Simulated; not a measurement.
Method: DFT PBE, scalar-relativistic, plane waves, PAW. All cells share a 420 eV cutoff and Γ-centred k meshes spaced about 0.3 Å⁻¹ or finer (0.25 for metals, 2π included). No spin polarisation.

Temperature and zero-point effects are left out.

Two relaxed structures of AlH7:

1.

```
CELL_PARAMETERS angstrom
3.39298 0.00000 0.00000
0.00000 3.39298 0.00000
0.00000 0.00000 8.44112
ATOMIC_POSITIONS crystal
Al 0.50000 0.50000 0.21154
H 0.10951 0.50000 0.72775
H 0.89049 0.50000 0.72775
H 0.50000 0.10951 0.72775
H 0.50000 0.89049 0.72775
H 0.50000 0.00000 0.14650
H 0.00000 0.50000 0.14650
H 0.50000 0.50000 0.39901
```

2.

```
CELL_PARAMETERS angstrom
7.45367 0.00000 0.00000
-3.72684 6.45507 0.00000
0.00000 0.00000 4.78115
ATOMIC_POSITIONS crystal
Al 0.00000 0.00000 0.00000
Al 0.00000 0.00000 0.50000
H 0.33333 0.66667 0.42181
H 0.33333 0.66667 0.57819
H 0.33333 0.66667 0.92181
H 0.33333 0.66667 0.07819
H 0.66667 0.33333 0.92181
H 0.66667 0.33333 0.07819
H 0.66667 0.33333 0.42181
H 0.66667 0.33333 0.57819
H 0.00000 0.82351 0.75000
H 0.82351 0.00000 0.75000
H 0.82351 0.82351 0.25000
H 0.17649 0.17649 0.75000
H 0.00000 0.17649 0.25000
H 0.17649 0.00000 0.25000
```

**Question.** Which is lower in energy, and by how much?

**Answer.** They are level within the accuracy (2 meV/atom apart, with cell 1 the lower in these runs). Cell 1 has space group P4mm (No. 99), 12.1 Å³/atom and a gap of 1.54 eV on its mesh; cell 2 has space group P6_3/mcm (No. 193), 14.4 Å³/atom and a gap of 2.29 eV. Counting H atoms around Al (those within 1.25 times the shortest such distance or 1.15 times the sum of covalent radii; a plus sign parts nearer from farther groups), cell 1 has Al 1+4 and cell 2 has Al 6. Cell 1 and cell 2 both hold H–H pairs as short as in free H₂ molecules. In cell 1, Al has 1 H at 1.58 Å and 4 H at 1.78 Å; H on a site of symmetry m has 1 H at 0.74 Å; H on a site of symmetry 2mm is surrounded by 2 Al at 1.78 Å; 1 more site not described. In cell 2, Al is surrounded by 6 H at 1.78 Å; H on a site of symmetry 3 is surrounded by 1 H at 0.75 Å; H on a site of symmetry m2m has 2 Al at 1.78 Å. Both come from trial cells of a structure search, whose lowest cell (P1, 16.4 Å³/atom) lies 23 meV/atom below the lower of the two.

No dispersion correction is applied, so the spacing and binding between layers, chains or molecules are poorly described (P4mm, P6_3/mcm), and this can change margins and order among such cells. Kohn–Sham gaps at this level usually fall short of measured ones. With hydrogen, zero-point motion can shift such differences by 10 meV/atom or more. With atoms moved at random, cell 2 (by 25 meV/atom) fell into a lower structure. Cell 1 had no clear such test and can be a saddle point. Some types were kept out of the candidates beforehand, so the set may lack a known form.

Timing: 3 of the runs behind this (PBE cell relaxation; inputs of 8 to 16 atoms) took 9.4 s to 6.8 min of wall time each, on one thread of Arm Neoverse V2. Launch command: `dft run input.yaml --threads 1 --pin off --max-ram 2560MiB --backend cpu --events-out ev --progress --plain --runs-dir out`. The hosts were shared, so the times are rough. The program was a development build.
